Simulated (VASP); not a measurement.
# Mg₃₁O₃₂: constrained RPA: screened Coulomb integrals of the target levels

Mg₃₁O₃₂, defect, 63 atoms in the cell. PBE, constrained RPA for the effective Coulomb interaction; PAW potentials Mg_GW, O_GW (PBE set).

Empty bands asked for: 260; Cutoff of the response function (eV): 80.

## Input

INCAR.step1:
```
ALGO = Fast
EDIFF = 1E-5
EDIFFG = -0.04
ENCUT = 420
GGA = PE
IBRION = 2
ISMEAR = 0
ISPIN = 2
ISYM = 0
LASPH = T
LCHARG = F
LREAL = Auto
LWAVE = F
MAGMOM = 63*0.05
NELM = 80
NSW = 25
PREC = Normal
SIGMA = 0.05
```

INCAR.step2:
```
ALGO = Normal
EDIFF = 1E-7
ENCUT = 420
GGA = PE
ISMEAR = -1
ISYM = 0
LASPH = T
LCHARG = F
LWAVE = T
NELM = 150
PREC = Accurate
SIGMA = 0.05
```

INCAR.step3, as INCAR.step2 but for:
```
- NELM = 150
+ LOPTICS = T
+ NBANDS = 387
+ NELM = 40
+ NELMIN = 12
```

INCAR.step4:
```
SYSTEM = Mg31O32
ENCUT = 420
PREC = Accurate
ISMEAR = -1
SIGMA = 0.05
LASPH = .TRUE.
GGA = PE
ISYM = 0
ALGO = CRPA
NBANDS = 392
ENCUTGW = 80
PRECFOCK = Fast
LOCALIZED_BASIS = BLOCH
LWAVE = .FALSE.
LCHARG = .FALSE.
NCRPA_BANDS = 124 125 126 127 128
NTARGET_STATES = 124 125 126 127 128
```

INCAR.step5, as INCAR.step4 but for:
```
- NCRPA_BANDS = 124 125 126 127 128
```

INCAR.step6, as INCAR.step5 but for:
```
+ OMEGAMAX = 2
+ NCRPA_BANDS = 124 125 126 127 128
```

INCAR.step7, as INCAR.step6 but for:
```
- OMEGAMAX = 2
+ OMEGAMAX = 5
```

INCAR.step8 changes the same tag again: OMEGAMAX = 10.

KPOINTS:
```
k-points
0
Gamma
  1 1 1
```

POSCAR.step1:
```
Mg31O32
1.0
    8.5000000000      0.0000000000      0.0000000000
    0.0000000000      8.5000000000      0.0000000000
    0.0000000000      0.0000000000      8.5000000000
Mg O
31 32
Direct
    0.0006355800      0.2494836100      0.2484252200
    0.2517410400      0.0003129400      0.2511961200
    0.2516592000      0.2493871700      0.0009554800
   -0.0002837000     -0.0000735900      0.4998992800
   -0.0000015500      0.2513105400      0.7501456800
    0.2498191400     -0.0003253400      0.7504015500
    0.2489472100      0.2494086400      0.4999384900
   -0.0006657000      0.4998606200     -0.0007185600
    0.0023576000      0.7515636000      0.2505293600
    0.2499369200      0.5025773700      0.2503799400
    0.2498978300      0.7503566200      0.0003599300
    0.0016592000      0.4999776900      0.5024697900
   -0.0010376700      0.7508165300      0.7488213800
    0.2521377700      0.4996111000      0.7499315400
    0.2510873400      0.7514768700      0.4986919100
    0.4995927500     -0.0016410900      0.0001615400
    0.4998807400      0.2495894900      0.2491947500
    0.7495459900     -0.0008781100      0.2506223100
    0.7517834700      0.2477285600     -0.0001364300
    0.4995080300      0.0005792600      0.4988802700
    0.4998277200      0.2487769500      0.7508196400
    0.7501167900     -0.0001899700      0.7504355200
    0.7497100200      0.2481719800      0.5007008600
    0.5003391400      0.4998187300      0.0011587400
    0.5014335200      0.7487149600      0.2490810900
    0.7518203400      0.5016692400      0.2491313000
    0.7486109300      0.7492499200     -0.0005860200
    0.4981363900      0.5000366700      0.4984939100
    0.4985760100      0.7510777700      0.7491962500
    0.7499159200      0.5007401100      0.7509567300
    0.7496035100      0.7500519000      0.4990289300
    0.2520557400      0.0007646500     -0.0012979300
    0.2500047700      0.2508394700      0.2505640100
    0.0021519600      0.0016144900      0.2493655200
   -0.0001049200      0.2484923000      0.0002934700
    0.2501776700      0.0031805700      0.5001147900
    0.2475373500      0.2492093100      0.7501321800
   -0.0014776700     -0.0010202400      0.7495698400
    0.0004021300      0.2498054800      0.4989538400
    0.2509266800      0.4993651300     -0.0005874200
    0.2483768800      0.7490752800      0.2507667900
   -0.0019031200      0.4999162700      0.2508443800
   -0.0004436600      0.7502821100     -0.0013138800
    0.2515415000      0.5012953500      0.5002770600
    0.2479352000      0.7487694600      0.7511490600
    0.0020154400      0.5003489600      0.7514674300
   -0.0007150100      0.7497771900      0.5000013500
    0.7504977600     -0.0017986000      0.0011066700
    0.7515559400      0.2486485500      0.2484054800
    0.5004124200     -0.0007697800      0.2472107900
    0.5009512700      0.2501830500     -0.0005607600
    0.7524864100      0.0001634200      0.4991136100
    0.7501190000      0.2487763900      0.7491038700
    0.5004545400     -0.0006520000      0.7494694400
    0.5019634600      0.2510113500      0.5009445000
    0.7506221400      0.5005696500      0.0017136300
    0.7499770000      0.7521829600      0.2488807000
    0.4996999600      0.4983781200      0.2495955600
    0.5006099300      0.7517073500     -0.0007803900
    0.7500062400      0.4995774000      0.4991310600
    0.7486007300      0.7500713700      0.7479622800
    0.5001300500      0.5000246500      0.7492261800
    0.4988107000      0.7483714000      0.5022015600
```

Commands (each step's output is kept before the next begins):
```
cat potpaw_PBE.64/Mg_GW/POTCAR potpaw_PBE.64/O_GW/POTCAR > POTCAR
cp INCAR.step1 INCAR
cp POSCAR.step1 POSCAR
mpirun -np 8 vasp_gam > vasp.out
cp CONTCAR POSCAR
rm WAVECAR CHG
cp INCAR.step2 INCAR
mpirun -np 8 vasp_std > vasp.out
cp INCAR.step3 INCAR
mpirun -np 8 vasp_std > vasp.out
cp INCAR.step4 INCAR
mpirun -np 8 vasp_std > vasp.out
rm WFULL*.tmp
cp INCAR.step5 INCAR
mpirun -np 8 vasp_std > vasp.out
rm WFULL*.tmp
cp INCAR.step6 INCAR
mpirun -np 8 vasp_std > vasp.out
rm WFULL*.tmp
cp INCAR.step7 INCAR
mpirun -np 8 vasp_std > vasp.out
rm WFULL*.tmp
cp INCAR.step8 INCAR
mpirun -np 8 vasp_std > vasp.out
```

## Result

- Smallest screened Coulomb mean in the table (eV): 1.40
- Largest (eV): 1.67

Screened Coulomb integrals of the target levels:

| Screening | Number of target states | Screened Coulomb mean (eV) | Screened exchange between states (eV) | Bare exchange between states (eV) |
|---|---|---|---|---|
| those among the target levels left out | 5 | 1.67 | 0.13 | 0.38 |
| nothing left out | 5 | 1.40 | 0.10 | 0.38 |

Target levels:

| Band | Energy (eV) | Occupation |
|---|---|---|
| 124 | 2.65 | 0.99 |
| 125 | 2.65 | 0.99 |
| 126 | 2.82 | 0.68 |
| 127 | 2.82 | 0.68 |
| 128 | 2.82 | 0.68 |

Limits: at Gamma alone the cell of 63 atoms responds, the targets' own transitions included, like a medium with a dielectric constant of 4.7, and the screened values are too low where the host's own constant is smaller; no larger cell was tried.

VASP 6.6.1 took 668 s on 8 cores (Intel Xeon Platinum 8259CL @ 2.50GHz (Skylake/Cascade Lake)), a shared host.
